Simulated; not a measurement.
Polymorphs of Y3TaF2

Level of theory: DFT PBE, scalar-relativistic, plane waves, PAW. All cells share a 420 eV cutoff and Γ-centred k meshes spaced at most about 0.3 Å⁻¹ (about 0.25 or finer for metals, 2π included). No spin polarisation.

Energies over the elements count from the elements' standard structures at the same level (F₂ as a molecule), with no fitted energy shifts.

Temperature and zero-point effects are left out. Larger cells and other orderings weren't all tried, so the list isn't exhaustive. The k mesh leaves some 4 meV/atom of noise in the energy of each metallic cell. Spin–orbit coupling, which can matter for Ta, is left out.

Invented guesses were relaxed alike, and ends that match in structure were merged. ΔE counts from the first row. Coordination counts F atoms around Ta and Y (those within 1.25 times the shortest such distance or 1.15 times the sum of covalent radii, 1.27 where that leaves under three; a plus sign parts nearer from farther groups; the shortest distance is added where it exceeds 1.18 times the sum of covalent radii; a slash parts the counts of unlike sites). The ends were matched against large subsets of the Crystallography Open Database and the Materials Project, so a missing match doesn't prove that a structure is unreported.

| # | reached from | type and space group | atoms | Å³/atom | coordination | ΔE (meV/atom) | gap on mesh (eV) | in databases |
| --- | --- | --- | --- | --- | --- | --- | --- | --- |
| 1 | random cell | P-62m (No. 189) | 6 | 24.2 | Y 2, Ta 12 from 4.4 Å | 0 | 0.00 | no match |
| 2 | a cell proposed by chemical analogy | P-3m1 (No. 164) | 12 | 20.1 | Y 3/6, Ta 3 from 4.5 Å | 65 | 0.00 | no match |
| 3 | a cell proposed by chemical analogy | P-3m1 (No. 164) | 6 | 19.8 | Y 3/6, Ta 6+6 from 4.6 Å | 87 | 0.00 | no match |
| 4 | a cell proposed by chemical analogy | P6_3/mmc (No. 194) | 12 | 19.8 | Y 3/6, Ta 6+6 from 4.6 Å | 88 | 0.00 | no match |
| 5 | a cell proposed by chemical analogy | P-4m2 (No. 115) | 6 | 22.5 | Y 4/2+8 from 4.2 Å, Ta 2+8 from 4.2 Å | 136 | 0.00 | no match |

The lowest: Space group P-62m (No. 189), hexagonal, a = 7.030 Å, c = 3.399 Å. Around Y lie 2 F at 2.24 Å, 2 Ta at 3.07 Å, 2 Y at 3.40 Å and 4 Y at 3.88 Å; around Ta lie 6 Y at 3.07 Å and 2 Ta at 3.40 Å; F is surrounded by 3 Y at 2.24 Å. Its energy over the elements is −1.36 eV/atom. Whether it is stable depends on the other phases of the system, which aren't compared here. An observed structure of this formula, if there is one, may be missing.

```
Y Ta F
1.0
     7.02971    0.00000    0.00000
    -3.51485    6.08790    0.00000
     0.00000    0.00000    3.39879
Y Ta F
3 1 2
Direct
  0.36431 0.00000 0.00000
  0.00000 0.36431 0.00000
  0.63569 0.63569 0.00000
  0.00000 0.00000 0.50000
  0.33333 0.66667 0.00000
  0.66667 0.33333 0.00000
```

The second: Space group P-3m1 (No. 164), trigonal, a = 3.450 Å, c = 23.430 Å. Around Y on its first site lie 3 F at 2.59 Å, 9 Y at 3.38–3.45 Å and 3 Y at 4.02 Å; around Y on its second site lie 3 F at 2.56 Å, 3 Ta at 3.11 Å, 6 Y at 3.45 Å and 3 Y at 4.05 Å; Ta has 3 Ta at 2.74 Å, 3 Y at 3.11 Å and 6 Ta at 3.45 Å; F on its first site has 6 Y at 2.59–2.71 Å; 2 more sites not described. Counting F atoms around Ta and Y, the first has Y 2, Ta 12 from 4.4 Å and the second has Y 3/6, Ta 3 from 4.5 Å. Cells relaxed within their symmetry can be saddle points. Some structure types and database cells were kept out of the candidates from the start, so a known form may be missing.
